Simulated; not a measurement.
# 64-atom supercell of chalcopyrite AgInS2

What do PBEsol, HSE06 and r²SCAN give for the perfect crystal in this cell, and at what cost?

All numbers are computed with an electronic-structure code (PAW, plane waves).

**1. The system as built**

64 atoms (16 Ag, 16 In, 32 S); a = 11.606 Å, b = 11.606 Å, c = 11.327 Å, α = 90.00°, β = 90.00°, γ = 90.00°.

Plan of the steps: (2) PBEsol single point at the Γ point alone, on 7 threads of Arm Neoverse-V2; (3) HSE06 single point at the Γ point alone, on 7 threads of Arm Neoverse-V2; (4) r²SCAN single point at the Γ point alone, on 7 threads of Arm Neoverse-V2.

**2. PBEsol single point**

The input, in.yaml:

```yaml
crystal:
  lattice:
    - [11.606432, -0.000162, -0.000130]
    - [-0.000162, 11.606432, -0.000130]
    - [-0.000123, -0.000123, 11.327390]
  atoms:
    - { symbol: Ag, position: [0.000000, 0.000000, 0.000000] }
    - { symbol: Ag, position: [0.000000, 0.500000, 0.000000] }
    - { symbol: Ag, position: [0.500000, 0.000000, 0.000000] }
    - { symbol: Ag, position: [0.500000, 0.500000, 0.000000] }
    - { symbol: Ag, position: [0.000000, 0.249995, 0.249993] }
    - { symbol: Ag, position: [0.000000, 0.749995, 0.249993] }
    - { symbol: Ag, position: [0.500000, 0.249995, 0.249993] }
    - { symbol: Ag, position: [0.500000, 0.749995, 0.249993] }
    - { symbol: Ag, position: [0.249995, 0.000000, 0.749993] }
    - { symbol: Ag, position: [0.249995, 0.500000, 0.749993] }
    - { symbol: Ag, position: [0.749995, 0.000000, 0.749993] }
    - { symbol: Ag, position: [0.749995, 0.500000, 0.749993] }
    - { symbol: Ag, position: [0.249995, 0.249995, 0.499993] }
    - { symbol: Ag, position: [0.249995, 0.749995, 0.499993] }
    - { symbol: Ag, position: [0.749995, 0.249995, 0.499993] }
    - { symbol: Ag, position: [0.749995, 0.749995, 0.499993] }
    - { symbol: In, position: [0.000000, 0.000000, 0.500001] }
    - { symbol: In, position: [0.000000, 0.500000, 0.500001] }
    - { symbol: In, position: [0.500000, 0.000000, 0.500001] }
    - { symbol: In, position: [0.500000, 0.500000, 0.500001] }
    - { symbol: In, position: [0.249999, 0.000000, 0.250001] }
    - { symbol: In, position: [0.249999, 0.500000, 0.250001] }
    - { symbol: In, position: [0.749999, 0.000000, 0.250001] }
    - { symbol: In, position: [0.749999, 0.500000, 0.250001] }
    - { symbol: In, position: [0.250003, 0.249999, 0.000000] }
    - { symbol: In, position: [0.250003, 0.749999, 0.000000] }
    - { symbol: In, position: [0.750003, 0.249999, 0.000000] }
    - { symbol: In, position: [0.750003, 0.749999, 0.000000] }
    - { symbol: In, position: [0.000000, 0.250003, 0.750001] }
    - { symbol: In, position: [0.000000, 0.750003, 0.750001] }
    - { symbol: In, position: [0.500000, 0.250003, 0.750001] }
    - { symbol: In, position: [0.500000, 0.750003, 0.750001] }
    - { symbol: S, position: [0.127145, 0.125000, 0.125001] }
    - { symbol: S, position: [0.127145, 0.625000, 0.125001] }
    - { symbol: S, position: [0.627145, 0.125000, 0.125001] }
    - { symbol: S, position: [0.627145, 0.625000, 0.125001] }
    - { symbol: S, position: [0.122858, 0.125005, 0.625004] }
    - { symbol: S, position: [0.122858, 0.625005, 0.625004] }
    - { symbol: S, position: [0.622858, 0.125005, 0.625004] }
    - { symbol: S, position: [0.622858, 0.625005, 0.625004] }
    - { symbol: S, position: [0.372858, 0.375005, 0.125004] }
    - { symbol: S, position: [0.372858, 0.875005, 0.125004] }
    - { symbol: S, position: [0.872858, 0.375005, 0.125004] }
    - { symbol: S, position: [0.872858, 0.875005, 0.125004] }
    - { symbol: S, position: [0.375005, 0.122858, 0.375004] }
    - { symbol: S, position: [0.375005, 0.622858, 0.375004] }
    - { symbol: S, position: [0.875005, 0.122858, 0.375004] }
    - { symbol: S, position: [0.875005, 0.622858, 0.375004] }
    - { symbol: S, position: [0.125000, 0.377145, 0.375001] }
    - { symbol: S, position: [0.125000, 0.877145, 0.375001] }
    - { symbol: S, position: [0.625000, 0.377145, 0.375001] }
    - { symbol: S, position: [0.625000, 0.877145, 0.375001] }
    - { symbol: S, position: [0.125005, 0.372858, 0.875004] }
    - { symbol: S, position: [0.125005, 0.872858, 0.875004] }
    - { symbol: S, position: [0.625005, 0.372858, 0.875004] }
    - { symbol: S, position: [0.625005, 0.872858, 0.875004] }
    - { symbol: S, position: [0.377145, 0.375000, 0.625001] }
    - { symbol: S, position: [0.377145, 0.875000, 0.625001] }
    - { symbol: S, position: [0.877145, 0.375000, 0.625001] }
    - { symbol: S, position: [0.877145, 0.875000, 0.625001] }
    - { symbol: S, position: [0.375000, 0.127145, 0.875001] }
    - { symbol: S, position: [0.375000, 0.627145, 0.875001] }
    - { symbol: S, position: [0.875000, 0.127145, 0.875001] }
    - { symbol: S, position: [0.875000, 0.627145, 0.875001] }
kpoints:
  mp_grid: { grid: [1, 1, 1] }
hamiltonian:
  xc: pbesol
scf:
  occupations: { method: fermi_dirac, width: 0.01 }
output:
  forces: true
  eigenvalues: true
  stress: true
  populations: true
  eigenstates: { kpoints: [[0, 0, 0]], e_range: [-6.0, 6.0], localisation: true }
```

Launch:

```console
$ dft run in.yaml --threads 7 --pin off --max-ram 13300MiB --runs-dir r --events-out ev --progress --plain
```

The log of this run was not kept. Its report gave:

| item | value |
| --- | --- |
| plane waves | 29797 |
| k points | 1 |
| bands | 423 |
| electrons | 704 |
| SCF iterations | 8 |
| free energy (eV) | -237104.7614 |
| E at zero smearing (eV) | -237104.7614 |
| Fermi energy (eV) | 7.455 |
| largest force (eV/Å) | 0.108 on atom 33 |
| pressure (GPa) | 0.18 |

It took 25 s on 7 threads of Arm Neoverse-V2, shared host; peak memory 3.7 GiB.

Spacing of the frontier levels at the Γ point alone: 0.24 eV (7.336 to 7.573 eV).

The states next to the gap (eigenstates.tsv), from the top filled level:

| level (eV) | spin | filling | atoms sharing it | main element | its share | largest atom |
| --- | --- | --- | --- | --- | --- | --- |
| -0.47 | both | 2.00 | 27.8 | S | 0.55 | – |
| -0.47 | both | 2.00 | 28.0 | S | 0.55 | – |
| -0.47 | both | 2.00 | 31.9 | S | 0.55 | – |
| -0.47 | both | 2.00 | 31.9 | S | 0.55 | – |
| -0.16 | both | 2.00 | 53.3 | S | 0.62 | – |
| -0.16 | both | 2.00 | 53.3 | S | 0.62 | – |
| 0.00 | both | 2.00 | 52.2 | S | 0.62 | – |
| 0.24 | both | 0.00 | 62.4 | S | 0.43 | – |

**3. Single point with HSE06**

Changes to in.yaml since step 2:

```diff
@@ -73,3 +73,3 @@
 hamiltonian:
-  xc: pbesol
+  xc: hse06
 scf:
@@ -79,3 +79,2 @@
   eigenvalues: true
-  stress: true
   populations: true
```

Launch:

```console
$ dft run in.yaml --threads 7 --pin off --max-ram 13300MiB --runs-dir r --events-out ev --progress --plain
```

From the report of the run (the log itself wasn't saved):

| item | value |
| --- | --- |
| plane waves | 29797 |
| k points | 1 |
| bands | 423 |
| electrons | 704 |
| SCF iterations | 17 |
| outer exchange loops | 2 |
| free energy (eV) | -240042.9812 |
| E at zero smearing (eV) | -240042.9812 |
| Fermi energy (eV) | 7.451 |
| largest force (eV/Å) | 0.503 on atom 33 |

It took 15 min on 7 threads of Arm Neoverse-V2, shared host; peak memory 8.7 GiB.

At the Γ point alone the filled levels end at 6.741 eV and the empty ones begin at 8.162 eV, a spacing of 1.42 eV.

The states next to the gap (eigenstates.tsv), from the top filled level:

| level (eV) | spin | filling | atoms sharing it | main element | its share | largest atom |
| --- | --- | --- | --- | --- | --- | --- |
| -0.52 | both | 2.00 | 39.2 | S | 0.59 | – |
| -0.52 | both | 2.00 | 39.5 | S | 0.59 | – |
| -0.52 | both | 2.00 | 40.4 | S | 0.59 | – |
| -0.52 | both | 2.00 | 42.2 | S | 0.59 | – |
| -0.15 | both | 2.00 | 53.3 | S | 0.65 | – |
| -0.15 | both | 2.00 | 53.3 | S | 0.65 | – |
| 0.00 | both | 2.00 | 52.5 | S | 0.65 | – |
| 1.42 | both | 0.00 | 61.8 | S | 0.43 | – |

**4. r²SCAN on the same atoms**

Changes to in.yaml since step 3:

```diff
@@ -73,3 +73,3 @@
 hamiltonian:
-  xc: hse06
+  xc: r2scan
 scf:
```

Launch:

```console
$ dft run in.yaml --threads 7 --pin off --max-ram 13300MiB --runs-dir r --events-out ev --progress --plain
```

From the report of the run (the log itself wasn't saved):

| item | value |
| --- | --- |
| plane waves | 38757 |
| k points | 1 |
| bands | 423 |
| electrons | 704 |
| SCF iterations | 8 |
| free energy (eV) | -240473.3791 |
| E at zero smearing (eV) | -240473.3791 |
| Fermi energy (eV) | 7.594 |
| largest force (eV/Å) | 0.371 on atom 33 |

Run time: 54 s. Hardware: 7 threads of Arm Neoverse-V2, shared host; peak memory 6.3 GiB.

Spacing of the frontier levels at the Γ point alone: 0.75 eV (7.221 to 7.967 eV).

The states next to the gap (eigenstates.tsv), from the top filled level:

| level (eV) | spin | filling | atoms sharing it | main element | its share | largest atom |
| --- | --- | --- | --- | --- | --- | --- |
| -0.46 | both | 2.00 | 27.1 | S | 0.55 | – |
| -0.46 | both | 2.00 | 28.4 | S | 0.55 | – |
| -0.46 | both | 2.00 | 28.6 | S | 0.55 | – |
| -0.46 | both | 2.00 | 29.9 | S | 0.55 | – |
| -0.17 | both | 2.00 | 53.2 | S | 0.61 | – |
| -0.17 | both | 2.00 | 53.2 | S | 0.61 | – |
| 0.00 | both | 2.00 | 52.1 | S | 0.61 | – |
| 0.75 | both | 0.00 | 61.6 | S | 0.43 | – |

**5. What came out**

```
 level                    time  top filled to lowest empty (eV)  energy (eV/atom)  pressure (GPa)
PBEsol    25 s (7 CPU threads)                             0.24        -3704.7619            0.18
 HSE06  15 min (7 CPU threads)                             1.42        -3750.6716               -
r²SCAN    54 s (7 CPU threads)                             0.75        -3757.3965               -
```

**What this shows.** At the same k points, PBEsol gives a spacing 1.18 eV smaller and r²SCAN gives a spacing 0.67 eV smaller than the 1.42 eV of HSE06. The HSE06 single point took about 37 times as long as the PBEsol one on the same kind of device. With one k point the spacing samples only the states that fold onto it, so it can exceed the gap over the zone.
